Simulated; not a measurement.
An input:

```yaml
crystal:
  lattice:
    - [3.4592288244, 0.0, 0.0]
    - [-1.7296144122, 2.9957800394, 0.0]
    - [0.0, 0.0, 5.6699130555]
  atoms:
    - { symbol: Bi, position: [0.3333333333, 0.6666666667, 0.25] }
    - { symbol: Bi, position: [0.6666666667, 0.3333333333, 0.75] }
hamiltonian:
  xc: lda
  pseudopotentials:
    kind: paw
    paw:
      Bi: "pseudopotentials/Bi.paw"
basis:
  ecutwfc: 420
  fft_grid_basis: typed
kpoints:
  mp_grid: { grid: [17, 17, 9], shift: [0, 0, 0] }
magnetization:
  spin_polarized: false
scf:
  occupations: { method: fermi_dirac, width: 0.1 }
output:
  write_density: true
  write_potential: true
  elf: true
  volumetric_format: npy
```

Terminal output

```
Warning: the record states the generating functional pbe (its physics header spells it `PBE`), which answers neither for hamiltonian.xc's functional nor for the lda family's — results may be inconsistent (PPs are generated against a specific XC)
Engine: dft, aarch64-unknown-linux-gnu
Pseudopotentials: kind: paw
Pseudopotential: Bi, paw, valence charge 15, recommended cutoff 420 eV (normal) 
Functional definition: SPW92
  exchange = slater_x
  correlation = pw_c
Crystal: 2 atoms, lattice volume = 58.758 Å³
Basis set: ecut = 420 eV, 1129 PW (Γ)
Bands: 19, of which v1, the nominal top of the filled ones, is band 15 counted from 1 (14 counted from 0)
Symmetry: 24 space group operations
Space group: P63/mmc (ITA 194), of the structure as read, at distance tolerance 3.9e-5 Å
k-points: 165 of 2601
Non-local potential: Bi, projectors of the file, l = 0: 2, l = 1: 2, l = 2: 2, l = 3: 2
PAW form: soft (Blöchl's): semilocal exchange-correlation on the pseudo side does not see the compensation charge
PAW frozen core: Bi, regenerated for the run's functional, and the local potential with it (the file was generated under x = pbe(κ = 0.804, μ = 0.2195149727645171), c = pbe(β = 0.06672455060314922))
PAW one-centre angular grid: Bi, 590 points (default); XC on 64 Gauss nodes
Initial density: superposition of atomic densities (neutral atoms: chi_scale 0, normalization atom), corrected by the library's trained network
Initial wavefunctions: pseudopotential atomic-orbital guess
Functional: x = slater, c = lda
SCF iter   1: F=—  HF=-24171.525560 eV  |F-HF|=—  |Δ(HF+E_count)|=         —  Δρ=3.41e-3  dr2=3.79e-3  ethr=1.77e-3  ⟨swp⟩=5.6  Hψ=14545  notcnv=0
SCF iter   2: F=—  HF=-24171.524289 eV  |F-HF|=—  |Δ(HF+E_count)|=   1.27e-3  Δρ=2.06e-3  dr2=1.51e-3  ethr=1.26e-5  ⟨swp⟩=1.9  Hψ=5504  notcnv=0
SCF iter   3: F=—  HF=-24171.524013 eV  |F-HF|=—  |Δ(HF+E_count)|=   2.76e-4  Δρ=4.13e-4  dr2=1.10e-4  ethr=5.03e-6  ⟨swp⟩=3.0  Hψ=5822  notcnv=0
SCF iter   4: F=—  HF=-24171.524002 eV  |F-HF|=—  |Δ(HF+E_count)|=   1.06e-5  Δρ=3.32e-4  dr2=3.64e-5  ethr=3.66e-7  ⟨swp⟩=2.0  Hψ=5601  notcnv=0
SCF iter   5: F=—  HF=-24171.523978 eV  |F-HF|=—  |Δ(HF+E_count)|=   2.36e-5  Δρ=1.19e-4  dr2=4.82e-6  ethr=1.21e-7  ⟨swp⟩=3.0  Hψ=5914  notcnv=0
SCF iter   6: F=—  HF=-24171.523976 eV  |F-HF|=—  |Δ(HF+E_count)|=   2.12e-6  Δρ=2.05e-5  dr2=1.79e-7  ethr=1.61e-8  ⟨swp⟩=2.0  Hψ=5093  notcnv=0
SCF iter   7: F=-24171.523976 eV  HF=-24171.523976 eV  |F-HF|=3.69e-9  |Δ(HF+E_count)|=   6.58e-8  Δρ=2.95e-6  dr2=4.75e-9  ethr=3.33e-10  ⟨swp⟩=4.2  Hψ=9445  notcnv=0
SCF 1 converged in 7 iterations: F = -24171.523976 eV  dr2 = 4.75e-9
SCF converged after 7 iterations
Free energy (F): -24171.523976 eV
Harris-Foulkes:  -24171.523976 eV  (|F-HF|=3.69e-9)
Internal energy: -24171.483726 eV  (E = F + TS)
E sigma→0 (E₀):  -24171.503851 eV
Entropy (-TS):   -0.040250 eV (-20.125 meV/atom)
Fermi energy:    12.454567 eV
--- Per-component energies (eV) ---
  E_band       = -145.477903
  E_kinetic    = 607.842966
  E_local      = -2720.896239  (includes V_loc(G=0)·N_el)
  E_nonlocal   = 1127.447373
  E_hartree    = 854.471898
  E_xc         = -302.592380
  E_vxc        = -291.281786  (∫ρ·V_xc dr)
  E_paw        = -20705.172521  (= ΣΔE_a)
  E_vpaw       = -577.535885  (= ΣTr[D̂ρ^β])
  E_aug_tail   = -0.001051  (compensation charges beyond the density's cutoff)
  E_ewald      = -3032.574001
  E_core_change = -0.009770  (= ΣΔE_core)
  E_smearing   = -0.040250  (= −TS)
  E_closure    = -0.000000  (closes the sum)
  Σ components = -24171.523976   (vs F -24171.523976, Δ=0.00e0)
--- Band table (eV; the first three rows and the last of 165) ---
  k-point 0: bands = ["-10.5728", "-10.5660", "-10.5481", "-10.5481", "-10.5371", "-10.5371", "-10.5100", "-10.5100", "-10.4015", "-10.4015", "-1.6150", "1.4961", "6.8097", "16.0206", "16.0206", "17.6847", "17.6847", "17.7437", "19.8175"]
  k-point 1: bands = ["-10.5723", "-10.5660", "-10.5517", "-10.5517", "-10.5388", "-10.5388", "-10.5028", "-10.5028", "-10.4035", "-10.4035", "-1.5584", "1.3075", "7.1237", "16.0651", "16.0651", "16.9889", "17.6303", "17.6303", "19.8588"]
  k-point 2: bands = ["-10.5711", "-10.5659", "-10.5572", "-10.5572", "-10.5432", "-10.5432", "-10.4870", "-10.4870", "-10.4094", "-10.4094", "-1.3892", "0.8484", "7.9578", "15.4509", "16.1950", "16.1950", "17.4737", "17.4737", "19.9836"]
  k-point 164: bands = ["-10.5779", "-10.5769", "-10.5268", "-10.4928", "-10.4819", "-10.4786", "-10.4511", "-10.4491", "-10.3987", "-10.3956", "2.4250", "2.4838", "8.2982", "8.3966", "9.3830", "9.8576", "15.0929", "15.3069", "19.6277"]
```

The run behind this (2 atoms in its input) took 4.9 s on 2 threads of Arm Neoverse V2. The host was shared, and the program was a development build.
